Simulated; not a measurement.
Method: DFT PBE, scalar-relativistic, plane waves, PAW. Settings: cutoff 420 eV, Γ-centred meshes spaced at most about 0.3 Å⁻¹ (2π included), Gaussian smearing. No spin polarisation.

Temperature and zero-point effects are left out.

Question: Order these relaxed structures of Be2CdTe3 by energy, lowest first, with the energy over the lowest of them.
A.

```
CELL_PARAMETERS angstrom
4.20118 0.00000 0.00000
-2.10059 3.63833 0.00000
0.00000 0.00000 10.53874
ATOMIC_POSITIONS crystal
Be 0.66667 0.33333 0.65248
Be 0.33333 0.66667 0.34820
Cd 0.00000 0.00000 0.00948
Te 0.66667 0.33333 0.88277
Te 0.00000 0.00000 0.27659
Te 0.33333 0.66667 0.58048
```

B.

```
CELL_PARAMETERS angstrom
6.30712 -3.64833 0.00000
6.30712 3.64833 0.00000
0.00000 0.00000 6.89270
ATOMIC_POSITIONS crystal
Be 0.48718 0.16876 0.49964
Be 0.16876 0.48718 0.99964
Be 0.51282 0.83124 0.99964
Be 0.83124 0.51282 0.49964
Cd 0.82554 0.17446 0.00017
Cd 0.17446 0.82554 0.50018
Te 0.46318 0.16372 0.14029
Te 0.83628 0.53682 0.14029
Te 0.20716 0.79284 0.08997
Te 0.16372 0.46318 0.64029
Te 0.53682 0.83628 0.64029
Te 0.79284 0.20716 0.58996
```

Answer: B (0 meV/atom), A (64 meV/atom). Forms: B Cmc2_1; A P3m1. Counting Te atoms around Be and Cd (those within 1.25 times the shortest such distance or 1.15 times the sum of covalent radii, 1.27 where that leaves under three): B has Be 4, Cd 4; A has Be 4, Cd 4. Both come from invented guesses.

These runs have no spin–orbit coupling, which can matter for Te. Cells relaxed within their symmetry can be saddle points. Some structure types and database cells were kept out of the candidates from the start, so a known form may be missing.
